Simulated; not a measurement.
Core-electron binding energies in K₂Sb₄S₇

Cell: a structure deposited in the COD whose atoms were relaxed with PBE, the cell held; a hole's nearest image is 6.4 Å away.

Space group C2/c (No. 15); a = 10.1300, b = 7.9500, c = 17.6300 Å, β = 95.10°.

```csv
site,Wyckoff,site symmetry,x,y,z
K1,8f,1,0.6641,0.1187,0.2051
Sb5,8f,1,0.5064,0.6258,0.1181
Sb9,8f,1,0.6713,0.0293,0.4687
S13,8f,1,0.3839,0.8768,0.1562
S17,4e,2,0.5000,0.4913,0.2500
S19,8f,1,0.5265,0.2078,0.0389
S23,8f,1,0.7274,0.7553,0.1277
```

One atom of each set is listed; the run and its k-mesh use a cell of 26 atoms with edges of 6.44, 6.44, 17.63 Å.

All values are calculated (DFT, PBE, plane waves and PAW, scalar-relativistic, 420 eV cutoff, Γ-centred 3×3×1 k-points, fixed occupations), not measured.

Each value is a total-energy difference between the cell with one core hole and the ground state (ΔSCF), the electron removed. The cell with the hole is spin-polarised, as the shell with the hole is left with one unpaired spin. These are bare differences without image correction or alignment, so only shifts between sites of one element carry meaning.

(1) How far do the Sb 3d, S 2p lines of the distinct sites lie apart?

Shifts between sites are good to a few tenths of an eV; absolute PBE values can be off by an eV or more, and the 3d and 4f lines of heavy atoms by several eV. Multiplets, satellites and widths aren't calculated.

Hardware: 4 threads of Arm Neoverse V2 (aarch64; 8 cores open to the job, memory cap 8.0 GiB, no GPU), a shared host with a load of 0.6 a core. Wall time 5 min, CPU time 19 min, peak memory 2.6 GiB.

Results:

(1) 

| line | atom | first shell | shift from the lowest of its kind (eV) |
| --- | --- | --- | --- |
| Sb 3d | 5 | 3 S at 2.46–2.57 Å; also 1 S at 3.06 Å | 0.00 |
| Sb 3d | 9 | 4 S at 2.45–2.75 Å; also 1 S at 3.29 Å | 0.10 |
| S 2p | 13 | 2 Sb at 2.47–2.53 Å, angle 103°; also 2 K at 3.18–3.20 Å | 0.53 |
| S 2p | 17 | 2 Sb at 2.57 Å, angle 131° | 0.00 |
| S 2p | 19 | 2 Sb at 2.45–2.75 Å; also 1 Sb at 3.06 Å, 1 K at 3.21 Å | 0.29 |
| S 2p | 23 | 2 Sb at 2.46–2.73 Å, angle 94°; also 2 K at 3.24–3.28 Å, 1 Sb at 3.29 Å | 0.18 |
